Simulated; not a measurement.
# A series in volume per atom on LiO

Equation of state of a cubic crystal from periodic Kohn-Sham density functional theory without spin; pressure corrected for the finite basis. The results are calculated, by a development build.

Cell of the first row (space group Fm-3m, No. 225):
```
LiO
1.0
      0.0000     1.9782     1.9782
      1.9782     0.0000     1.9782
      1.9782     1.9782     0.0000
Li O
1 1
Direct
  0.00000 0.00000 0.00000
  0.50000 0.50000 0.50000
```

Settings of every row: formula LiO; structure type rock salt; functional r2SCAN; spin treatment none; k mesh 14x14x14; occupation method fermi-dirac; occupation width 0.1 eV; wave cutoff 1050 eV; datasets hand-made PAW; density cutoff ratio 6; xc grid level 2.

Limits: a cubic model structure, not a phase known at ambient conditions; modest k-mesh, values are not fully converged in k; no spin polarisation, a magnetic state may lie lower; the SCF threshold is loose for a stress in some rows.

| row | volume per atom (Å³) | pressure (GPa) | energy above lowest point (meV/atom) |
| --- | --- | --- | --- |
| 1 | 7.741 | 3.832 | 3.69 |
| 2 | 7.993 | 0.929 | 0 |
| 3 | 8.246 | ? | ? |
| 4 | 8.498 | -3.628 | 4.64 |
| 5 | 8.751 | -5.407 | 11.8 |

Question: what pressure and energy above lowest point should row 3 give?

Worked fit of pressure. Take u = (V_r/V)^(2/3) − 1 with V_r = 8.2455 Å³ an atom, which is twice the finite (Eulerian) strain; such expansions in the strain, on which the Birch-Murnaghan equation of state is built, carry the rest volume and the bulk modulus. The shown rows have u = 0.04299, 0.02095, -0.01991, -0.03889. Least squares give pressure = −1.5374 + 111.491 × u + 310.46 × u² GPa; a straight line predicts inner rows, each left out in turn, worse (root mean square 0.3 against 0.015 GPa). The rows lie off it by 0.003, -0.006, 0.006, -0.003 (root mean square 0.0047 GPa). The pressure vanishes at u = 0.0133, or V = 8.084 Å³ an atom, and there the bulk modulus at fixed shape and fractions is B = −V dP/dV = (2/3)(1 + u) dP/du = 80.9 GPa. The withheld row has u = -4e-05, so the fit gives −1.5374 + 111.491 × (-4e-05) + 310.46 × (-4e-05)² = -1.542 GPa.

The calculation gave -1.535 GPa. The fit lies 0.007 GPa (0.076 % of the column's range) below it; its largest miss of a shown row is 0.006 GPa.

Worked fit of energy above lowest point. Take u = (V_r/V)^(2/3) − 1 with V_r = 8.2455 Å³ an atom, which is twice the finite (Eulerian) strain; such expansions in the strain, on which the Birch-Murnaghan equation of state is built, carry the rest volume and the bulk modulus. The shown rows have u = 0.04299, 0.02095, -0.01991, -0.03889. Least squares give energy above lowest point = 0.526 − 117.44 × u + 4440.1 × u² meV/atom; a straight line predicts inner rows, each left out in turn, worse (root mean square 4.3 against 0.038 meV/atom). The rows lie off it by 0.01, -0.01, 0.02, -0.01. Its lowest point lies at u = 0.0132, or V = 8.085 Å³ an atom, and the curvature there gives the bulk modulus at fixed shape and fractions, B = (4/9)(1 + u)² E″(u)/V = 80.3 GPa. The withheld row has u = -4e-05, so the fit gives 0.526 − 117.44 × (-4e-05) + 4440.1 × (-4e-05)² = 0.53 meV/atom.

The calculation gave 0.53 meV/atom. The fit meets it to the printed digit.
